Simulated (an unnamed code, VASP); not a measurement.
# Ga21As21H20 (GaAs wire along [110], 42 atoms a period, H-terminated): VASP beside the unnamed code, part 2 of 2

Wanted: the spread between two codes on one cell, functional and k mesh. The structure shown is the end of the unnamed-code relaxation below.

VASP 6.6.1 and the unnamed code.

So far: The structure; the unnamed code: relaxation, PBE.

**3. VASP: single point, PBE**

Level of this step: PBE; plane waves and PAW (As, H, Ga_d) (VASP).

The same cell, functional, mesh and smearing now go to VASP, with its own data sets.

Lines of VASP's logs that name or quote its potential files are left out.

The input, INCAR:

```
SYSTEM = Ga21As21H20
PREC = Accurate
ENCUT = 500
EDIFF = 1E-06
NELM = 120
ISMEAR = -1
SIGMA = 0.05
LREAL = Auto
ALGO = Normal
GGA = PE
NBANDS = 248
LORBIT = 11
LWAVE = .FALSE.
LCHARG = .FALSE.
ISIF = 2
LASPH = .TRUE.
GGA_COMPAT = .FALSE.
EFERMI = MIDGAP
KPAR = 8
```

The input, POSCAR:

```
Ga21As21H20
1.0
   24.4200000000      0.0000000000      0.0000000000
    0.0000000000     25.6440000000      0.0000000000
    0.0000000000      0.0000000000      4.1259869656
As H Ga
21 20 21
Direct
    0.1864245707      0.4179452937      0.0000000000
    0.4104401875      0.2614447610      0.0000000000
    0.4115565067      0.4200444666      0.0000000000
    0.6420489164      0.2679550249      0.0000000000
    0.6460909244      0.4227208384      0.0000000000
    0.2952075827      0.3391786563      0.5000000000
    0.2952075827      0.6608213437      0.5000000000
    0.2975038267      0.5000000000      0.5000000000
    0.5276776487      0.3428326641      0.5000000000
    0.5232000405      0.1871972169      0.5000000000
    0.5276776487      0.6571673359      0.5000000000
    0.5280649883      0.5000000000      0.5000000000
    0.5232000405      0.8128027831      0.5000000000
    0.7621814258      0.3490853411      0.5000000000
    0.7621814258      0.6509146589      0.5000000000
    0.7668068848      0.5000000000      0.5000000000
    0.1864245707      0.5820547063      0.0000000000
    0.4115565067      0.5799555334      0.0000000000
    0.4104401875      0.7385552390      0.0000000000
    0.6460909244      0.5772791616      0.0000000000
    0.6420489164      0.7320449751      0.0000000000
    0.1950675458      0.2864898298      0.0000000000
    0.4317725938      0.8716147696      0.0000000000
    0.6770042497      0.2186105744      0.0000000000
    0.8625458721      0.4200040986      0.1749633363
    0.8625458721      0.5799959014      0.1749633363
    0.1448398407      0.4227635983      0.2728297013
    0.1448398407      0.5772364017      0.2728297013
    0.3140384742      0.2086857009      0.5000000000
    0.3140384742      0.7913142991      0.5000000000
    0.5614802750      0.1401725768      0.5000000000
    0.5614802750      0.8598274232      0.5000000000
    0.7916940660      0.2965236688      0.5000000000
    0.7916940660      0.7034763312      0.5000000000
    0.1448398407      0.4227635983      0.7271702987
    0.1448398407      0.5772364017      0.7271702987
    0.8625458721      0.4200040986      0.8250366637
    0.8625458721      0.5799959014      0.8250366637
    0.1950675458      0.7135101702      0.0000000000
    0.4317725938      0.1283852304      0.0000000000
    0.6770042497      0.7813894256      0.0000000000
    0.2388909354      0.3309299827      0.0000000000
    0.2411037686      0.5000000000      0.0000000000
    0.4694949168      0.3395693536      0.0000000000
    0.4653905835      0.1802894063      0.0000000000
    0.4702225677      0.5000000000      0.0000000000
    0.7056223257      0.3446441105      0.0000000000
    0.7100976779      0.5000000000      0.0000000000
    0.3525663676      0.2576124510      0.5000000000
    0.3540447547      0.4179918384      0.5000000000
    0.3540447547      0.5820081616      0.5000000000
    0.3525663676      0.7423875490      0.5000000000
    0.5846633663      0.2633619216      0.5000000000
    0.5883886058      0.4214272498      0.5000000000
    0.5883886058      0.5785727502      0.5000000000
    0.5846633663      0.7366380784      0.5000000000
    0.8314289413      0.4240076306      0.5000000000
    0.8314289413      0.5759923694      0.5000000000
    0.2388909354      0.6690700173      0.0000000000
    0.4694949168      0.6604306464      0.0000000000
    0.4653905835      0.8197105937      0.0000000000
    0.7056223257      0.6553558895      0.0000000000
```

The input, KPOINTS:

```
Automatic mesh
0
Gamma
1 1 20
0 0 0
```

The projector-augmented-wave data sets are As, H and Ga_d (PBE family, release 64).

Run with:

```bash
> mpirun -np 8 vasp_std
```

Numbers of over 12 decimals in the logs are rounded to 6 here.

Log:

```text
[banner, memory and clock lines left out]
running    8 mpi-ranks, on    1 nodes
[...]
|                                                                             |
|           W    W    AA    RRRRR   N    N  II  N    N   GGGG   !!!           |
|           W    W   A  A   R    R  NN   N  II  NN   N  G    G  !!!           |
|           W    W  A    A  R    R  N N  N  II  N N  N  G       !!!           |
|           W WW W  AAAAAA  RRRRR   N  N N  II  N  N N  G  GGG   !            |
|           WW  WW  A    A  R   R   N   NN  II  N   NN  G    G                |
|           W    W  A    A  R    R  N    N  II  N    N   GGGG   !!!           |
|                                                                             |
|     For optimal performance we recommend to set                             |
|       NCORE = 2 up to number-of-cores-per-socket                            |
|     NCORE specifies how many cores store one orbital (NPAR=cpu/NCORE).      |
|     This setting can greatly improve the performance of VASP for DFT.       |
|     The default, NCORE=1 might be grossly inefficient on modern             |
|     multi-core architectures or massively parallel machines. Do your        |
|     Unfortunately you need to use the default for GW and RPA                |
|     calculations (for HF NCORE is supported but not extensively tested      |
|     yet).                                                                   |
|                                                                             |

 LDA part: xc-table for (Slater+PW92), standard interpolation
 POSCAR, INCAR and KPOINTS ok, starting setup
[...]
entering main loop
       N       E                     dE             d eps       ncg     rms          rms(c)
DAV:   1     0.321653362015E+04    0.32165E+04   -0.16137E+05  5896   0.154E+03
DAV:   2     0.285457735580E+03   -0.29311E+04   -0.27941E+04  6856   0.375E+02
DAV:   3    -0.198623429351E+03   -0.48408E+03   -0.47457E+03  6760   0.161E+02
DAV:   4    -0.240351361638E+03   -0.41728E+02   -0.41373E+02  6992   0.438E+01
[...]
DAV:  25    -0.233340793057E+03   -0.25806E-05   -0.11282E-07  4016   0.105E-03    0.117E-04
DAV:  26    -0.233340794404E+03   -0.13469E-05   -0.70132E-08  4056   0.689E-04    0.898E-05
DAV:  27    -0.233340795108E+03   -0.70452E-06   -0.40477E-08  3760   0.621E-04
   1 F= -.23334080E+03 E0= -.23333990E+03  d E =-.179830E-02
```

OUTCAR, selected parts (step 3):

```text
  Total        0.5242331      0.8658959      0.5263575      0.0000000      0.0000000      0.0000000
  in kB        0.3250692      0.5369291      0.3263865      0.0000000      0.0000000      0.0000000
  external PRESSURE =       0.3961283 kB  Pullay stress =       0.0000000 kB

 POSITION                                       TOTAL-FORCE (eV/Angst)
 -----------------------------------------------------------------------------------
      4.55249     10.71779      0.00000         0.097247     -0.010507     -0.000000
     10.02295      6.70449      0.00000        -0.004038     -0.000425     -0.000000
     10.05021     10.77162      0.00000        -0.001875     -0.008498     -0.000000
     15.67883      6.87144      0.00000        -0.030645      0.047999     -0.000000
     15.77754     10.84025      0.00000         0.002114      0.003084     -0.000000
      7.20897      8.69790      2.06299         0.012342     -0.006571     -0.000000
      7.20897     16.94610      2.06299         0.012342      0.006571     -0.000000
      7.26504     12.82200      2.06299         0.011288     -0.000000     -0.000000
     12.88589      8.79160      2.06299        -0.002536      0.004090     -0.000000
     12.77654      4.80049      2.06299        -0.036276      0.058600     -0.000000
     12.88589     16.85240      2.06299        -0.002536     -0.004090     -0.000000
     12.89535     12.82200      2.06299        -0.001290     -0.000000     -0.000000
     12.77654     20.84351      2.06299        -0.036276     -0.058600     -0.000000
     18.61247      8.95194      2.06299        -0.026074      0.059266     -0.000000
[...]
-----------------------------------------------------------------------------------
    total drift:                                0.003615      0.000000      0.000000

  FREE ENERGIE OF THE ION-ELECTRON SYSTEM (eV)
  ---------------------------------------------------
  free  energy   TOTEN  =      -233.3407951080 eV

  energy  without entropy=     -233.3389968121  energy(sigma->0) =     -233.33989596

[... 2 further parts left out ...]
```

**4. Side by side**

Known differences besides the potentials themselves: the data sets hold 608 valence electrons in the unnamed code (on its PAW soft_1 files) and 398 in VASP; the cutoff is 420 eV in the unnamed code and 500 eV in VASP (PREC = Accurate, projectors in real space); the unnamed code's pressure holds a Pulay correction, VASP's none. Total energies have different zeros and are not compared.

The two programs side by side:

```tsv
quantity	unnamed code	VASP	difference
pressure (GPa)	0.00	0.04	-0.04
gap on the k mesh (eV)	0.334	0.332	+0.003
```

Forces on 7 of the 62 atoms, those with the largest forces and the largest differences (eV/Å; atoms numbered as in POSCAR):

```tsv
atom	unnamed code x, y, z	VASP x, y, z
As1	-0.003, 0.007, 0.000	0.097, -0.011, 0.000
As17	-0.003, -0.007, 0.000	0.097, 0.011, 0.000
H24	-0.002, -0.003, 0.000	0.041, -0.067, 0.000
H28	-0.001, 0.003, -0.004	-0.056, -0.004, 0.054
H31	0.000, -0.002, 0.000	0.047, -0.064, 0.000
H32	0.000, 0.002, 0.000	0.047, 0.064, 0.000
H41	-0.002, 0.003, 0.000	0.041, 0.067, 0.000
```

The forces differ by 26 meV/Å r.m.s., where the r.m.s. force is 0.003 eV/Å in the unnamed code and 0.025 eV/Å in VASP: the atoms lie near their places of rest in the unnamed code, so a percentage would say little (all taken over all components). A gap on the mesh is an upper bound, since the band edges may lie between its points.

**5. Outcome**

```json
{"r.m.s. force difference (single point, PBE)": "26 meV/Å"}
```

What this shows: The r.m.s. force difference is 26 meV/Å (single point, PBE), beyond the 12 meV/Å picked in this series as the mark of a large difference. The data sets hold unlike numbers of valence electrons (608 in the unnamed code and 398 in VASP), so part of the differences may come from the potentials. What causes the difference of the single point, PBE pair stays open here. How closely two codes agree says nothing of how well the functional describes the real material.

[Lines on the potential files, build, host, timing and source positions are cut from VASP's logs without a mark.]

[Logs are printed without paths, hosts, clocks, repeated set-up lines and the standing remarks that a program may print on its own settings, such as how far it seeks lower states.]

[Hosts, paths, dates, database ids (printed as entryN), source tags and the programs' standing remarks are cut or masked in the printed files.]

[VASP runs that did not converge can be left out without a line of their own.]
